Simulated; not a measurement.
## A series in volume per atom on SrCd

All results are calculated. Plane-wave density functional theory, PAW datasets, Gaussian smearing 0.05 eV: one cell in which all forces lie under 0.002 eV/angstrom; stress (xx yy zz yz xz xy) and pressure positive in compression; site moments are of spin alone; formation energy from the elements run alike, uncorrected.

Cell of the first row (space group Pm-3m, No. 221):
```
cell vectors (Å)
   3.9868     0.0000     0.0000
   0.0000     3.9868     0.0000
   0.0000     0.0000     3.9868
atoms (fractions of the cell vectors)
Sr  0.00000  0.00000  0.00000
Cd  0.50000  0.50000  0.50000
```

Settings of every row: paw set soft_2; functional PBE; spin treatment none; moment partition spheres; spin axis none; wave cutoff 420 eV; k mesh 8x8x8; SCF start atoms; lower state search light; symmetry use detected.

Atom first moment, atom hubbard u: 0 on all atoms.

| row | volume per atom (Å³) | energy above relaxed cell (meV per atom) | pressure (GPa) | formation energy (eV per atom) |
| --- | --- | --- | --- | --- |
| 1 | 31.684 | 8.89 | 1.616 | -0.3183 |
| 2 | 32.187 | 4.57 | 1.126 | -0.3226 |
| 3 | 32.393 | 3.24 | 0.937 | -0.3239 |
| 4 | 32.595 | 2.16 | 0.756 | -0.325 |
| 5 | 32.857 | 1.1 | 0.531 | -0.326 |
| 6 | 33.528 | 0 | -0.002 | -0.3271 |
| 7 | 34.198 | 1.02 | -0.481 | -0.3261 |
| 8 | 34.869 | 3.96 | -0.908 | -0.3232 |
| 9 | 35.875 | 11.54 | -1.456 | -0.3156 |
| 10 | 36.88 | ? | ? | ? |

Question: what energy above relaxed cell and pressure should row 10 give?

Worked fit of energy above relaxed cell. Take u = (V_r/V)^(2/3) − 1 with V_r = 32.857 Å³ an atom, which is twice the finite (Eulerian) strain; such expansions in the strain, on which the Birch-Murnaghan equation of state is built, carry the rest volume and the bulk modulus. The shown rows have u = 0.02453, 0.01383, 0.00953, 0.00535, 0, -0.01339, -0.02632, -0.03885, -0.0569. Least squares give energy above relaxed cell = 1.101 + 165.14 × u + 6185.6 × u² + 1043 × u³ meV per atom; a parabola predicts inner rows, each left out in turn, worse (root mean square 0.017 against 0.0026 meV per atom). All shown rows lie on it to the printed digit. Its lowest point lies at u = -0.0134, or V = 33.53 Å³ an atom, and the curvature there gives the bulk modulus at fixed shape and fractions, B = (4/9)(1 + u)² E″(u)/V = 25.4 GPa. The withheld row has u = -0.07411, so the fit gives 1.101 + 165.14 × (-0.07411) + 6185.6 × (-0.07411)² + 1043 × (-0.07411)³ = 22.41 meV per atom.

The calculation gave 22.29 meV per atom. The fit lies 0.12 meV per atom (0.54 % of the column's range) above it; its largest miss of a shown row is 0.00 meV per atom. This row lies beyond the range of the fit.

Worked fit of pressure. Take u = (V_r/V)^(2/3) − 1 with V_r = 32.857 Å³ an atom, which is twice the finite (Eulerian) strain; such expansions in the strain, on which the Birch-Murnaghan equation of state is built, carry the rest volume and the bulk modulus. The shown rows have u = 0.02453, 0.01383, 0.00953, 0.00535, 0, -0.01339, -0.02632, -0.03885, -0.0569. Least squares give pressure = 0.5311 + 41.443 × u + 114.35 × u² GPa; a straight line predicts inner rows, each left out in turn, worse (root mean square 0.053 against 0.0011 GPa). The rows lie off it by -0.001, 0.000, 0.001, 0.000, 0.000, 0.001, -0.001, -0.002, 0.001. The pressure vanishes at u = -0.0133, or V = 33.52 Å³ an atom, and there the bulk modulus at fixed shape and fractions is B = −V dP/dV = (2/3)(1 + u) dP/du = 25.3 GPa. The withheld row has u = -0.07411, so the fit gives 0.5311 + 41.443 × (-0.07411) + 114.35 × (-0.07411)² = -1.912 GPa.

The calculation gave -1.906 GPa. The fit lies 0.006 GPa (0.17 % of the column's range) below it; its largest miss of a shown row is 0.002 GPa. This row lies beyond the range of the fit.

The other values of row 10: formation energy -0.3049 eV per atom.

Time and hardware: 10 timed runs behind this (PBE single point; inputs of 2 atoms) took 0.91 to 1.2 s of wall time each (median 0.93 s), on 2 threads of Intel Xeon Platinum 8375C (Ice Lake). Launch command: `dft run input.yaml --threads 2 --pin off --max-ram 2662MiB --backend cpu --events-out ev --progress --plain --runs-dir out`. The hosts were shared with other jobs. The program was a development build.
